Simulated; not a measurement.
This Al2O3 structure is the end of a relaxation. The cell was found from a structure generator's guess, not taken from experiment.

Computed with DFT PBE, scalar-relativistic, plane waves, PAW. Cutoff 420 eV, Γ-centred mesh, Gaussian smearing, no spin polarisation.

```yaml
crystal:
  lattice:
    - [5.05684, 0.00000, 0.00000]
    - [-2.52842, 4.37935, 0.00000]
    - [0.00000, 0.00000, 2.52850]
  atoms:
    - { symbol: Al, position: [0.33333, 0.66667, 0.50000] }
    - { symbol: Al, position: [0.66667, 0.33333, 0.50000] }
    - { symbol: O, position: [0.50000, 0.50000, 0.00000] }
    - { symbol: O, position: [0.00000, 0.50000, 0.00000] }
    - { symbol: O, position: [0.50000, 0.00000, 0.00000] }
```

Energies over the elements count from the elements' standard structures at the same level (O₂ as a molecule), with no fitted energy shifts.

**Question.** Find its symmetry and describe it.

**Answer.** P6/mmm (No. 191). Conventional cell: a = 5.057 Å, c = 2.529 Å. Al has 6 O at 1.93 Å; around O lie 4 Al at 1.93 Å and 6 O at 2.53 Å.

**Question.** What is its formation energy per atom?

**Answer.** −2.622 eV/atom. Whether it is stable depends on the other phases of the system, which aren't compared here.

**Question.** Is it a metal?

**Answer.** No, the gap on the 6×6×10 mesh is 3.58 eV.

**Question.** From what recipe could a structure generator have reached it?

**Answer.** One such recipe: 4-, 6-connected net, the two elements on its two kinds of vertex (P6/mmm, No. 191). Other recipes can lead to the same cell.

The last run used a 6×6×10 mesh (in the run's order of axes) for its 5-atom cell and Gaussian smearing of 0.02 eV. Kohn–Sham gaps at this level usually fall short of measured ones. A structure relaxed within its symmetry needn't be a true minimum.

Wall times with 5 atoms in the input, where recorded: PBE single point, 3.2 s; PBE cell relaxation (2 runs), 18 to 23 s each. They ran on one thread of AMD EPYC 7R43 (Zen 3). Launch command: `dft run input.yaml --threads 1 --pin off --max-ram 2048MiB --backend cpu --events-out ev --progress --plain --runs-dir out`. This isn't a like-for-like benchmark. The hosts were shared, so the times are rough. The program was a development build.
